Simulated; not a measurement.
**Structure search for SrAl₃O₂**

All numbers below come from DFT PBE, scalar-relativistic, plane waves, PAW. Settings: cutoff 420 eV, Γ-centred meshes spaced at most about 0.3 Å⁻¹, and about 0.25 Å⁻¹ or finer for metals (2π included), Gaussian smearing. No spin polarisation.

Energies over the elements count from the elements' standard structures at the same level (O₂ as a molecule), with no fitted energy shifts.

All energies are static (0 K, no zero-point motion). Larger cells and other orderings weren't all tried, so the list isn't exhaustive. For metals, differences of a few meV/atom aren't resolved. In P-3m1, P6mm, Cmmm, P6/mmm at 15.2 Å³/atom, P6/mmm at 19.8 Å³/atom and others an odd number of electrons in the primitive cell allows no gap without spin; a larger cell or a magnetic state could open one. A magnetic state wasn't ruled out in cells without spin, among them P-3m1, P6mm, Cmmm, P6/mmm at 15.2 Å³/atom, P6/mmm at 19.8 Å³/atom and others.

Invented guesses were relaxed alike, and ends that match in structure were merged. ΔE counts from the first row. Coordination counts O atoms around Al and Sr (those within 1.25 times the shortest such distance or 1.15 times the sum of covalent radii; the shortest distance is added where it is long for a bond; a slash parts the counts of unlike sites). The ends were matched against large subsets of the Crystallography Open Database and the Materials Project, so a missing match doesn't prove that a structure is unreported.

| # | reached from | type and space group | atoms | Å³/atom | coordination | ΔE (meV/atom) | gap on mesh (eV) | in databases |
| --- | --- | --- | --- | --- | --- | --- | --- | --- |
| 1 | Li3LaBi2 type (P-3m1) | P-3m1 (No. 164) | 6 | 14.0 | Sr 6, Al 3/6 from 3.6 Å | 0 | 0.00 | no match |
| 2 | random cell | P6mm (No. 183) | 6 | 19.8 | Sr 6 from 3.4 Å, Al 2 | 56 | 0.00 | no match |
| 3 | CeGa2Ni3 type (Cmmm) | Cmmm (No. 65) | 6 | 16.0 | Sr 8 from 3.7 Å, Al 4/4 from 3.4 Å | 267 | 0.00 | no match |
| 4 | DyB2Rh3 type (P6/mmm) | P6/mmm (No. 191) | 6 | 15.2 | Sr 6, Al 4 from 2.4 Å | 409 | 0.00 | no match |
| 5 | random cell | P6/mmm (No. 191) | 6 | 19.8 | Sr 12 from 4.1 Å, Al 2 | 417 | 0.00 | no match |
| 6 | random cell | P6/mmm (No. 191) | 6 | 17.3 | Sr 12 from 3.9 Å, Al 4 from 2.4 Å | 985 | 0.00 | no match |

The lowest: Space group P-3m1 (No. 164), trigonal, a = 3.071 Å, c = 10.270 Å. Sr is surrounded by 6 O at 2.69 Å and 6 Sr at 3.07 Å; around Al on a site of symmetry 3m lie 3 O at 2.04 Å and 3 Al at 2.75 Å; Al on a site of symmetry -3m is surrounded by 6 Al at 2.75 Å and 6 Al at 3.07 Å; O has 3 Al at 2.04 Å and 3 Sr at 2.69 Å. Its energy over the elements is −1.24 eV/atom. Whether it is stable depends on the other phases of the system, which aren't compared here. An observed structure of this formula, if there is one, may be missing.

```
Sr Al O
1.0
     3.07090    0.00000    0.00000
    -1.53545    2.65948    0.00000
     0.00000    0.00000   10.27015
Sr Al O
1 3 2
Direct
  0.00000 0.00000 0.00000
  0.66667 0.33333 0.29503
  0.33333 0.66667 0.70497
  0.00000 0.00000 0.50000
  0.66667 0.33333 0.80277
  0.33333 0.66667 0.19723
```

The second: Space group P6mm (No. 183), hexagonal, a = 5.213 Å, c = 5.039 Å. Sr has 6 O at 3.41 Å, 6 Al at 3.45 Å and 6 Al at 3.81 Å; Al has 2 O at 1.91 Å, 4 Al at 2.61 Å, 2 Sr at 3.45 Å and 2 Sr at 3.81 Å; O has 3 Al at 1.91 Å, 3 O at 3.01 Å and 3 Sr at 3.41 Å. Counting O atoms around Al and Sr, the first has Sr 6, Al 3/6 from 3.6 Å and the second has Sr 6 from 3.4 Å, Al 2. Cells relaxed within their symmetry can be saddle points.

```cif
data_structure
_symmetry_space_group_name_H-M 'P 1'
_symmetry_Int_Tables_number 1
_cell_length_a 5.2134
_cell_length_b 5.2134
_cell_length_c 5.0386
_cell_angle_alpha 90.000
_cell_angle_beta 90.000
_cell_angle_gamma 120.000
_cell_volume 118.60
loop_
_atom_site_label
_atom_site_type_symbol
_atom_site_fract_x
_atom_site_fract_y
_atom_site_fract_z
_atom_site_occupancy
Sr1 Sr 0.00000 0.00000 0.09491 1
Al1 Al 0.50000 0.00000 0.54478 1
Al2 Al 0.00000 0.50000 0.54478 1
Al3 Al 0.50000 0.50000 0.54478 1
O1 O 0.33333 0.66667 0.77832 1
O2 O 0.66667 0.33333 0.77832 1
```

Some types were kept out of the candidates beforehand, so the set may lack a known form.
